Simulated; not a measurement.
Theory: DFT PBE, scalar-relativistic, plane waves, PAW. Several structures of ZrMn₂N₂ were relaxed, and the powder pattern of one of them was computed from 10° to 70° in 2θ (λ = 1.5406 Å; lines under 1 % are left out).

Cu Kα1 powder pattern (kinematic, no thermal factors).
2θ (°) (relative intensity): 18.32 (1), 24.82 (39), 30.41 (8), 36.27 (78), 37.13 (15), 37.30 (88), 40.44 (100), 41.86 (1), 47.06 (36), 53.65 (31), 57.05 (10), 57.07 (3), 59.97 (16), 61.41 (7), 63.75 (46), 65.91 (5)

Question: Which structure gives it?
A.

Space group P-3m1 (No. 164). a = 3.016 Å, b = 3.016 Å, c = 6.615 Å, α = 90.00°, β = 90.00°, γ = 120.00°
| atom | site | symmetry | x | y | z |
| --- | --- | --- | --- | --- | --- |
| Zr | 1a | -3m. | 0.0000 | 0.0000 | 0.0000 |
| Mn | 2d | 3m. | 0.3333 | 0.6667 | 0.6520 |
| N | 2d | 3m. | 0.3333 | 0.6667 | 0.2226 |

B.

Space group Immm (No. 71). a = 3.083 Å, b = 3.859 Å, c = 9.678 Å, α = 90.00°, β = 90.00°, γ = 90.00°
```json
{"atom": "Zr", "site": "2a", "symmetry": "mmm", "x": "0.0000", "y": "0.0000", "z": "0.0000"}
{"atom": "Mn", "site": "4i", "symmetry": "mm2", "x": "0.0000", "y": "0.0000", "z": "0.6959"}
{"atom": "N", "site": "4j", "symmetry": "mm2", "x": "0.0000", "y": "0.5000", "z": "0.6661"}
```

C.

Space group P6/mmm (No. 191). a = 4.251 Å, b = 4.251 Å, c = 3.536 Å, α = 90.00°, β = 90.00°, γ = 120.00°
```csv
atom,site,symmetry,x,y,z
Zr,1b,6/mmm,0.0000,0.0000,0.5000
Mn,2c,-6m2,0.3333,0.6667,0.0000
N,2d,-6m2,0.3333,0.6667,0.5000
```

Answer: B. Its strongest line, at 2θ = 40.44°, has d = λ/(2 sin θ) = 2.229 Å and is the (1 0 3) reflection of the conventional Immm cell with a = 3.083 Å, b = 3.859 Å, c = 9.678 Å. The others have their strongest lines at 37.0° (A); 35.2° (C).

The cells needn't be stable.
